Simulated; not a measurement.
# 7 guesses for Sm3H and where they end

Method: DFT PBE, scalar-relativistic, plane waves, PAW, and for the lanthanide a 4f-in-core norm-conserving potential. Settings: cutoff 690 eV, Γ-centred meshes spaced at most about 0.3 Å⁻¹, and about 0.25 Å⁻¹ or finer for metals (2π included), Gaussian smearing. No spin polarisation in the final relaxations.

Each guess was relaxed in cell and atoms at zero pressure, within the symmetry of its start. Temperature and zero-point effects are left out. Coordination counts Sm atoms around H (those within 1.25 times the shortest such distance or 1.15 times the sum of covalent radii, 1.27 where that leaves under three; a plus sign parts nearer from farther groups; the shortest distance is added where it exceeds 1.18 times the sum of covalent radii).

```
guess   made from  start group  V start (Å³/atom)             end group  V end (Å³/atom)  coordination at the end  gap on mesh (eV)  E over the lowest end (meV/atom)
    1  SmPt3 type        Pm-3m               20.0  Pm-3m (Cu3Au (L1_2))             27.1          H 12 from 3.4 Å                 0                               590
    2  Tl3In type         Cmmm               21.6                  Cmmm             25.6                      H 4                 0                                 0
    3  Li3Ag type        Fm-3m               27.4   Fm-3m (BiF3 (D0_3))             27.9         H 8+6 from 3.3 Å                 0                               716
    4   Li3N type       P6/mmm               23.4                     ?                ?                        ?                 ?                                 ?
    5  Ti3Ag type       P4/mmm               24.8                P4/mmm             27.5         H 8+4 from 3.3 Å                 0                               430
    6  Ce3Al type     P6_3/mmc               22.2              P6_3/mmc             27.6                      H 6                 0                               192
    7  Nb3Os type        Pm-3n               24.7           Pm-3n (A15)             28.0          H 12 from 3.4 Å                 0                               593
```

Guess 4 as it starts:

```yaml
crystal:
  lattice:
    - [4.67523, 0.00000, 0.00000]
    - [-2.33762, 4.04887, 0.00000]
    - [0.00000, 0.00000, 4.93422]
  atoms:
    - { symbol: Sm, position: [0.00000, 0.00000, 0.50000] }
    - { symbol: Sm, position: [0.33333, 0.66667, 0.00000] }
    - { symbol: Sm, position: [0.66667, 0.33333, 0.00000] }
    - { symbol: H, position: [0.00000, 0.00000, 0.00000] }
```

**Question.** Fill in the missing row: what does this guess relax into, and where does it rank?

**Answer.** It ends in space group P6/mmm (No. 191), with a = 5.618 Å, c = 4.010 Å, 27.4 Å³/atom and no gap. It lies 139 meV/atom over the lowest end, above guess 2 and below guess 6. Counting Sm atoms around H, this end has H 2 and the lowest (guess 2) has H 4.

```cif
data_structure
_symmetry_space_group_name_H-M 'P 1'
_symmetry_Int_Tables_number 1
_cell_length_a 5.6176
_cell_length_b 5.6176
_cell_length_c 4.0101
_cell_angle_alpha 90.000
_cell_angle_beta 90.000
_cell_angle_gamma 120.000
_cell_volume 109.59
loop_
_atom_site_label
_atom_site_type_symbol
_atom_site_fract_x
_atom_site_fract_y
_atom_site_fract_z
_atom_site_occupancy
Sm1 Sm 0.00000 0.00000 0.50000 1
Sm2 Sm 0.33333 0.66667 0.00000 1
Sm3 Sm 0.66667 0.33333 0.00000 1
H1 H 0.00000 0.00000 0.00000 1
```

Energies over the elements count from the elements' standard structures at the same level (H₂ as a molecule), with no fitted energy shifts.

**Question.** Is the lowest end bound against the elements?

**Answer.** Too close to call: its formation energy is +0.02 eV/atom. The formation energy is too near zero to say whether this cell lies below the elements.

For metals, differences of a few meV/atom aren't resolved. With hydrogen, zero-point motion can shift formation energies by some tens of meV/atom. Cells relaxed within their symmetry can be saddle points. A lower structure may well exist outside this small set. Some candidate types were left out of the draw beforehand, so a known form may be missing.

The lanthanide is trivalent by construction, without f bands, f moments or other valences. The reference runs of the other elements, and any phases without the lanthanide, used 420 eV, which shifts energies against them by under 10 meV/atom. The lanthanide's reference is the lowest of its hcp, dhcp and fcc cells.

Run times: 7 of the runs behind this (PBE cell relaxation; inputs of 4 to 8 atoms) took 46 s to 6.3 min of wall time each (median 1.9 min), on one thread of Arm Neoverse V1. Launch command: `dft run input.yaml --threads 1 --pin off --max-ram 2560MiB --backend cpu --events-out ev --progress --plain --runs-dir out`. The hosts were shared, and the program was a development build.
